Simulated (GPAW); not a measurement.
## GaF in GPAW: the effect of exact-exchange share

Crystal: GaF.

```
CELL_PARAMETERS angstrom
0.00000 2.57696 2.57696
2.57696 0.00000 2.57696
2.57696 2.57696 0.00000
ATOMIC_POSITIONS crystal
Ga 0.25000 0.25000 0.25000
F 0.00000 0.00000 0.00000
```

The cell was built by a generator and needn't be a form met in nature.

Alike in all runs:

| Property | Result |
| --- | --- |
| Program | GPAW 26.7.0 |
| Task | single point |
| Potentials or basis | GPAW PAW data sets (gpaw-data 1.2.1) |
| Cutoff | 600 eV |
| Basis | pw |
| k mesh | 3 × 3 × 3 |
| Occupations | fermi-dirac, width 0.05 eV |
| Spin | no spin polarisation |

```csv
exact-exchange share,functional,gap on the mesh (eV)
0.1,PBEh(alpha),3.24
0.2,PBEh(alpha),?
0.25,PBE0,4.13
0.35,PBEh(alpha),4.74
0.5,PBEh(alpha),5.65
```

Question: What does the run with exact-exchange share 0.2 give?

Answer: gap on the mesh 3.83 eV.

Worked out: A straight line through the other rows of the gap on the mesh, of slope 6.03 eV per unit of exact-exchange share, gives 3.84 eV, against the run's 3.83.

Caveats: all runs use coarse meshes; exact exchange converges slowly with the k mesh, and this mesh is small; an odd mesh through Γ misses points on the zone boundary, where band edges often lie.

Wall time of the runs with 2 atoms in the input: PBE0 single point, 73 s; PBEh(alpha) single point (4 runs), 53 s to 1.7 min each. They ran on 4 MPI ranks of Arm Neoverse V2. The times give a sense of scale, and aren't a controlled comparison. The hosts were shared with other jobs, which can slow a run.
